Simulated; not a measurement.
# Ga2SbP: zone-centre modes under pressure

Ga2SbP, P3m1, a = 4.066 Å, c = 6.744 Å. The structure is a made-up candidate, not known to be the stable one. The program: PBEsol, PAW, 420 eV, Γ-centred 12×12×6 mesh on 4 atoms, Fermi-Dirac smearing 0.15 eV; no spin polarisation. Cell and atoms are relaxed at each pressure with the symmetry kept; optical modes at Γ by linear response, in cm⁻¹, matched by rank (the highest 3 distinct ones).

```tsv
P (GPa)	V (Å³/atom)	ω1	ω2	ω3
0	24.144	228.8	299.7	339.6
3	23.112	239.4	320.6	358.0
10	21.367	?	?	?
```

Problem. Get each mode's Grüneisen parameter γ = −d ln ω/d ln V from the other rows and predict the missing frequencies.

Solution. ln(V/V0) = 0.0000, -0.0437, -0.1222; a line through ln(ω/ω0) of the 2 known rows gives ω1: γ = 1.036, predicted 259.7, computed 257.1; ω2: γ = 1.543, predicted 361.9, computed 361.9; ω3: γ = 1.207, predicted 393.6, computed 393.2. The worst miss is 1.0 %: γ isn't constant over this range. In a metal these frequencies hang on the mesh and smearing.

The mesh isn't the same in all rows (12×12×6, 12×12×8).

Cost: 3 runs of about 16 core-minutes in all, on Intel Xeon 6975P-C (Granite Rapids) (shared hosts).